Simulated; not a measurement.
# Two states of ScCrCO

```
Sc Cr O C
1.0
     1.60636    0.92743    9.89339
    -1.60636    2.78230    0.00000
     1.60636    4.63716   -9.89339
Sc Cr O C
4 4 4 4
Direct
  0.00000 0.00000 0.00000
  0.50000 0.00000 0.50000
  0.00000 0.50000 0.50000
  0.50000 0.50000 0.00000
  0.47838 0.73919 0.26081
  0.97838 0.73919 0.76081
  0.02162 0.26081 0.23919
  0.52162 0.26081 0.73919
  0.39944 0.19972 0.80028
  0.89944 0.19972 0.30028
  0.10056 0.80028 0.69972
  0.60056 0.80028 0.19972
  0.23632 0.61816 0.38184
  0.73632 0.61816 0.88184
  0.26368 0.38184 0.11816
  0.76368 0.38184 0.61816
```

Method: PBE, with U_eff = 4.86 eV on Cr d, U_eff = 3.49 eV on O p (all-electron-ortho-atomic projectors); PAW, plane waves to 420 eV, 4×8×4 Γ-centred mesh, fermi-dirac occupations (width 0.1 eV), atoms fixed.

State A: Cr5 up, Cr6 up, Cr7 up, Cr8 up, C13 down, C14 down, C15 down, C16 down (collinear spin). State B: Cr5 up, Cr6 up, Cr7 down, Cr8 down, C13 up, C14 up, C15 down, C16 down (collinear spin).

Problem. Which state is lower, and how do they differ?

Solution. State B is lower by 4.9 meV an atom at zero smearing; in free energy at this smearing B lies -5.5 meV an atom from A. So small a gap isn't resolved on this mesh where a state is a metal.

| state | free energy (meV/atom) | largest moment in a small sphere (μB) | net moment (μB/cell) | gap on mesh (eV) | pressure (GPa) | largest force (eV/Å) |
| --- | --- | --- | --- | --- | --- | --- |
| A | 5.5 | 2.42 | 11.62 | metal | 23.8 | 2.55 |
| B | 0.0 | 2.38 | 0.00 | metal | 22.5 | 2.46 |

Origin: a known structure type with other elements, at an estimated volume, so it need not be a known compound. Caveats: another magnetic order, which this cell may not hold, can open a gap; the k mesh is coarse if the cell is a metal; atoms or cell far from equilibrium.

Timing: of two timed runs behind this (inputs of 16 atoms), the shorter needed 4.4 min of wall time and the longer 4.7 min, on 2 threads (processor not recorded). The program was a development build.
